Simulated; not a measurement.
Computed with an electronic-structure code, DFT PBE, scalar-relativistic, plane waves, PAW. All cells share a 420 eV cutoff and Γ-centred k meshes spaced at most about 0.3 Å⁻¹ (about 0.25 or finer for metals, 2π included). No spin polarisation.

Temperature and zero-point effects are left out.

Two relaxed structures of In2As3:

A.

```xyz
10
Lattice="6.5579 0.0000 0.0000 0.0000 6.5579 0.0000 0.0000 0.0000 6.5579" Properties=species:S:1:pos:R:3 pbc="T T T"
In    1.6395    1.6395    1.6395
In    1.6395    4.9185    4.9185
In    4.9185    4.9185    1.6395
In    4.9185    1.6395    4.9185
As    0.0000    3.2790    3.2790
As    0.0000    3.2790    0.0000
As    3.2790    0.0000    3.2790
As    0.0000    0.0000    3.2790
As    3.2790    0.0000    0.0000
As    3.2790    3.2790    0.0000
```

B.

```xyz
5
Lattice="4.9902 0.0000 0.0000 -2.4951 4.3217 0.0000 0.0000 0.0000 5.8813" Properties=species:S:1:pos:R:3 pbc="T T T"
In    0.0000    0.0000    0.0000
In    0.0000    2.8811    2.9406
As    2.4951    1.4406    1.2085
As    2.4951    1.4406    4.6728
As    0.0000    0.0000    2.9406
```

Question: Which is lower in energy, and by how much?

Answer: A is lower, by 59 meV/atom. A has space group Pn-3m (No. 224), 28.2 Å³/atom and no gap on its mesh; B has space group P-6m2 (No. 187), 25.4 Å³/atom and no gap. Counting As atoms around In (those within 1.25 times the shortest such distance or 1.15 times the sum of covalent radii; a plus sign parts nearer from farther groups; a slash parts the counts of unlike sites), A has In 6 and B has In 8/3+6. B holds As–As pairs (shortest 2.42 Å); in A the shortest As–As distance is 3.28 Å. The lower one is the more open, so pressure narrows the difference. Even the lower one lies +0.19 eV/atom against the reference forms of the elements (uncorrected), so neither is stable at this level. In A, In is surrounded by 6 As at 2.84 Å; As has 4 In at 2.84 Å and 4 As at 3.28 Å. In B, In on its first site has 2 As at 2.94 Å and 6 As at 3.12 Å; In on its second site is surrounded by 3 As at 2.88 Å and 6 As at 3.36 Å; As on a site of symmetry 3m has 1 As at 2.42 Å, 3 In at 3.12 Å, 3 In at 3.36 Å and 4 As at 3.36–3.46 Å; 1 more site not described. Both come from invented guesses. The lowest form computed isn't among them: it has space group P-3m1 (No. 164), 29.0 Å³/atom and lies 128 meV/atom below the best shown.

In P-6m2 an odd number of electrons in the primitive cell allows no gap without spin; a larger cell or a magnetic state could open one. Cells relaxed within their symmetry can be saddle points. Some candidate types were left out of the draw beforehand, so a known form may be missing.

The 59 meV/atom preference for A runs against simple electron counting. With In as In³⁺, three arsenic atoms must share six electrons, too few for every As to reach As³⁻, so some As–As bonding is expected. A, an anion-deficient fluorite arrangement, has none: 3.28 Å is far beyond a single bond, and its lack of a gap fits holes left in the As p band. B forms a true dimer at 2.42 Å, but a dimer As₂⁴⁻ plus an isolated As³⁻ still leaves it one electron short per formula unit.

B probably loses because this partial remedy comes with poor In–As bonding. Its contacts, from 2.88 Å upwards, are all longer than the 2.84 Å in A, which is itself stretched compared with tetrahedral InAs. The ordering therefore doesn't show that As–As bonding is unfavourable at this composition. Even the P-3m1 form remains above the elements, and since zinc-blende InAs is a well-known stable compound, InAs plus arsenic is the natural competitor to any In₂As₃ phase.
